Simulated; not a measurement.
Level of theory: DFT PBE, scalar-relativistic, plane waves, PAW. All cells share a 420 eV cutoff and Γ-centred k meshes spaced at most about 0.3 Å⁻¹ (about 0.25 or finer for metals, 2π included). No spin polarisation.

These are static total energies at zero pressure.

Two forms of Al6CoRu5 were relaxed alike.

A.

```
Al Co Ru
1.0
     2.98486    0.00000    0.00000
     0.00000    2.98486    0.00000
     0.00000    0.00000   17.86331
Al Co Ru
6 1 5
Direct
  0.00000 0.00000 0.92091
  0.00000 0.00000 0.07909
  0.00000 0.00000 0.24661
  0.00000 0.00000 0.41534
  0.00000 0.00000 0.58466
  0.00000 0.00000 0.75339
  0.50000 0.50000 0.00000
  0.50000 0.50000 0.16133
  0.50000 0.50000 0.33111
  0.50000 0.50000 0.50000
  0.50000 0.50000 0.66888
  0.50000 0.50000 0.83867
```

B.

```
Al Co Ru
1.0
     4.21353    0.00000    0.00000
     0.00000    4.21353    0.00000
     0.00000    0.00000    8.96809
Al Co Ru
6 1 5
Direct
  0.00000 0.50000 0.83713
  0.00000 0.50000 0.16287
  0.00000 0.50000 0.50000
  0.50000 0.00000 0.83713
  0.50000 0.00000 0.16287
  0.50000 0.00000 0.50000
  0.00000 0.00000 0.00000
  0.00000 0.00000 0.33017
  0.00000 0.00000 0.66983
  0.50000 0.50000 0.00000
  0.50000 0.50000 0.33125
  0.50000 0.50000 0.66875
```

**Question.** Which placement of the atoms is lower in energy, and by how much?

**Answer.** They are level within the accuracy (2 meV/atom apart, with B the lower in these runs). The two share one framework of sites and differ in which element sits where. A has space group P4/mmm (No. 123), 13.3 Å³/atom and no gap on its mesh; B has space group P4/mmm (No. 123), 13.3 Å³/atom and no gap. Counting all near atoms (those within 1.25 times the shortest distance at each site; a plus sign parts nearer from farther groups; a slash parts the counts of unlike sites), A has Al 14/8+6, Co 8+6, Ru 8+6 and B has Al 8+6, Co 8+6, Ru 8+6. In A, around Al on its first site lie 4 Co at 2.54 Å, 4 Ru at 2.57 Å and 6 Al at 2.83–2.99 Å; Co has 8 Al at 2.54 Å, 2 Ru at 2.88 Å and 4 Co at 2.98 Å; around Ru on a site of symmetry 4mm lie 8 Al at 2.57–2.60 Å, 1 Co at 2.88 Å and 5 Ru at 2.98–3.03 Å; 4 more sites not described. In B, Al on a site of symmetry 2mm has 2 Co at 2.56 Å, 6 Ru at 2.56–2.59 Å and 6 Al at 2.92–3.02 Å; Co has 8 Al at 2.56 Å and 6 Ru at 2.96–2.98 Å; Ru on a site of symmetry 4mm has 8 Al at 2.59–2.60 Å, 1 Co at 2.96 Å and 5 Ru at 2.98–3.05 Å; 3 more sites not described. Both come from invented guesses. Shaken at random and relaxed again, A came back. Shaken at random and relaxed again, B came back. Checks on A: no imaginary mode at Γ (other wave vectors untested). Checks on B: no imaginary mode on a 2×2×1 q mesh.

The k mesh leaves some 4 meV/atom of noise in the energy of each metallic cell.
